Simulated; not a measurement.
# ThAs (rocksalt): zero-pressure volume and bulk modulus with r²SCAN + rVV10

The task here is to estimate one member of a computed series from the others.

Program: an electronic-structure code. Level of theory: DFT r²SCAN + rVV10, scalar-relativistic, plane waves, PAW. These are calculated values, not measurements.

## The system as given

Symmetry: Fm-3m, No. 225, cubic system. The conventional cell has a = 5.972 Å, b = 5.972 Å, c = 5.972 Å, α = 90.00°, β = 90.00°, γ = 90.00°. Th (site symmetry m-3m) has 6 As at 2.99 Å as nearest neighbours. As (site symmetry m-3m) is surrounded by 6 Th at 2.99 Å.

As a file:

```
CELL_PARAMETERS angstrom
0.00000 2.98600 2.98600
2.98600 0.00000 2.98600
2.98600 2.98600 0.00000
ATOMIC_POSITIONS crystal
Th 0.50000 0.50000 0.50000
As 0.00000 0.00000 0.00000
```

At PBE, an earlier run found 2.05 GPa for this cell of 26.624 Å³/atom (8×8×8 mesh), a metal on this mesh.

Set-up of the first run:

Input file input.yaml:

```yaml
crystal:
  lattice:
    - [0.0, 2.9860014484, 2.9860014484]
    - [2.9860014484, 0.0, 2.9860014484]
    - [2.9860014484, 2.9860014484, 0.0]
  atoms:
    - { symbol: Th, position: [0.5, 0.5, 0.5] }
    - { symbol: As, position: [0.0, 0.0, 0.0] }
basis:
  ecutwfc: 500
  ecutrho_ratio: 4
kpoints:
  mp_grid: { grid: [8, 8, 8] }
hamiltonian:
  xc: r2scan
  dispersion: rvv10
scf:
  occupations: { method: gaussian, width: 0.05 }
output:
  forces: true
  stress: true
  eigenvalues: true
```

Started as:

```bash
dft run input.yaml --threads 4 --pin off --max-ram 6144MiB --backend cpu --events-out ev --progress --plain --runs-dir out
```

Steps of the session up to this table: At the given cell; Stepping to 26.831 Å³/atom; Stepping to 26.906 Å³/atom; Volume × 0.98 of the new zero; Volume × 1.02 of the new zero; Volume × 0.96 of the new zero; Volume × 1.04 of the new zero.

One of the session's tables, all rows but one given; the rest of the session is left out.

It belongs to the step «Energy and pressure against volume». 

```
volume (Å³/atom)  energy (meV/atom)  pressure (GPa)
          25.830              15.65            4.83
          26.368               3.78            2.29
          26.906               0.00            0.00
          27.444                  ?               ?
          27.982              13.58           -3.90
```

Q: Estimate the row for volume (Å³/atom) = 27.444 from the others.

Worked estimate for «energy (meV/atom)». A straight line through the neighbours (26.906, 0.00) and (27.982, 13.58) gives 0.00 + (13.58 − 0.00) × (27.444 − 26.906) / (27.982 − 26.906) = 6.79; a parabola fitted to 3 rows on both sides gives 3.27.

The run gave: energy (meV/atom): 3.51; pressure (GPa): -2.06. In «energy (meV/atom)» the line misses by +3.28 and the parabola by -0.24.

Cost: 8 of the runs behind this (inputs of 2 atoms) took 0.96 to 1.8 s of wall time each (median 1.7 s), on 4 threads of Arm Neoverse V2. Among them: PBE single point, 0.96 s. The hosts were shared with other jobs. The program was a development build.
